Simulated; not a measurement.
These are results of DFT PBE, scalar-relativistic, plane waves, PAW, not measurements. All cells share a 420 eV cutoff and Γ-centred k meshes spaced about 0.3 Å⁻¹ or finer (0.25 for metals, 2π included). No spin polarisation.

These are static total energies at zero pressure.

Two forms of Be3Cd2O3 were relaxed alike.

A.

Space group R3m:H (No. 160). a = 2.741 Å, b = 2.741 Å, c = 56.925 Å, α = 90.00°, β = 90.00°, γ = 120.00°
```tsv
atom	site	symmetry	x	y	z
Be	3a	3m	0.0000	0.0000	0.2093
Be	3a	3m	0.3333	0.6667	0.2712
Be	3a	3m	0.6667	0.3333	0.3332
Cd	3a	3m	0.0000	0.0000	0.1321
Cd	3a	3m	0.3333	0.6667	0.0750
O	3a	3m	0.0000	0.0000	0.2712
O	3a	3m	0.3333	0.6667	0.3332
O	3a	3m	0.6667	0.3333	0.2093
```

B.

Space group P3m1 (No. 156). a = 2.752 Å, b = 2.752 Å, c = 17.358 Å, α = 90.00°, β = 90.00°, γ = 120.00°
| atom | site | symmetry | x | y | z |
| --- | --- | --- | --- | --- | --- |
| Be | 1a | 3m. | 0.0000 | 0.0000 | 0.3404 |
| Be | 1b | 3m. | 0.3333 | 0.6667 | 0.1862 |
| Be | 1a | 3m. | 0.0000 | 0.0000 | 0.0317 |
| Cd | 1a | 3m. | 0.0000 | 0.0000 | 0.5965 |
| Cd | 1c | 3m. | 0.6667 | 0.3333 | 0.7836 |
| O | 1a | 3m. | 0.0000 | 0.0000 | 0.1862 |
| O | 1b | 3m. | 0.3333 | 0.6667 | 0.0304 |
| O | 1b | 3m. | 0.3333 | 0.6667 | 0.3418 |

Question: Which form is favoured at zero pressure, and by what margin per atom?

Answer: B is lower, by 7 meV/atom. A has space group R3m (No. 160), 15.4 Å³/atom and no gap on its mesh; B has space group P3m1 (No. 156), 14.2 Å³/atom and no gap. Counting O atoms around Be and Cd (those within 1.25 times the shortest such distance or 1.15 times the sum of covalent radii; a plus sign parts nearer from farther groups; the shortest distance is added where it is long for a bond; a slash parts the counts of unlike sites), A and B both have Be 3, Cd 3+3 from 4.6 Å/3+3 from 4.7 Å. Both come from trial cells of a structure search.

The k mesh leaves some 4 meV/atom of noise in the energy of each metallic cell. No dispersion correction is applied, so the spacing and binding between layers, chains or molecules are poorly described (R3m, P3m1), and this can change margins and order among such cells. Trial moments fell under 0.15 μB along the way in R3m and P3m1; another start might hold them. B has imaginary phonons (to 46i cm⁻¹ on its k mesh, which matters in a metal), so it may be a saddle point. A kick in its own cell came back all the same. Other cells relaxed within their symmetry can be saddle points.

Wall time of the runs, where recorded: PBE single point (4 runs, 8 atoms), 17 to 86 s each on one thread; PBE cell relaxation (2 runs, 8 atoms), 32 s to 2.6 min each on one thread; PBE phonon run, 17 min on 3 threads. They ran on Intel Xeon at 2.7 GHz. Launch command of the longest: `dft run input.yaml --threads 3 --pin off --max-ram 7680MiB --backend cpu --events-out ev --progress --plain --runs-dir out`. The times give a sense of scale, and aren't a controlled comparison. The hosts were shared, so the times are rough. The program was a development build.
